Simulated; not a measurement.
# LaSi (CrB type): response to moved atoms and strain

Computed with an electronic-structure code (DFT PBEsol, scalar-relativistic, plane waves, PAW, unless a step's input says otherwise).

## Step 1: The structure to begin with

Symmetry: Cmcm, No. 63, orthorhombic system. Conventional cell: a = 4.500 Å, b = 11.165 Å, c = 3.939 Å, α = 90.00°, β = 90.00°, γ = 90.00°. La (site symmetry m2m) has 7 Si at 3.10 to 3.25 Å as nearest neighbours. Around Si (site symmetry m2m) lie 2 Si at 2.48 Å and 7 La at 3.10 to 3.25 Å.

Coordinates:

```
La Si
1.0
     2.24979   -5.58243    0.00000
     2.24979    5.58243    0.00000
     0.00000    0.00000    3.93945
La Si
2 2
Direct
  0.85834 0.14166 0.25000
  0.14166 0.85834 0.75000
  0.56753 0.43247 0.25000
  0.43247 0.56753 0.75000
```

An earlier run at PBEsol left this cell at 24.738 Å³/atom and 0.00 GPa (8×8×8 mesh).

The changes: atom 1 (La) moved 0.05 Å along x; strain e3 = +0.01, atoms carried along.

## Step 2: Atom 1 (La) moved 0.05 Å along x

input.yaml reads:

```yaml
crystal:
  lattice:
    - [2.2497909607, -5.5824345945, 0.0]
    - [2.2497909607, 5.5824345945, 0.0]
    - [0.0, 0.0, 3.9394480925]
  atoms:
    - { symbol: La, position: [0.869453827, 0.15277046, 0.25] }
    - { symbol: La, position: [0.1416583165, 0.8583416835, 0.75] }
    - { symbol: Si, position: [0.5675316236, 0.4324683764, 0.25] }
    - { symbol: Si, position: [0.4324683764, 0.5675316236, 0.75] }
basis:
  ecutwfc: 420
  ecutrho_ratio: 4
kpoints:
  mp_grid: { grid: [8, 8, 8] }
hamiltonian:
  xc: pbesol
scf:
  occupations: { method: gaussian, width: 0.05 }
output:
  forces: true
  stress: true
  eigenvalues: true
```

**Question.** How long does this run take on 4 threads of an Arm CPU, shared host, and how much memory does it need?

About 16 s, with a peak of 0.57 GiB.
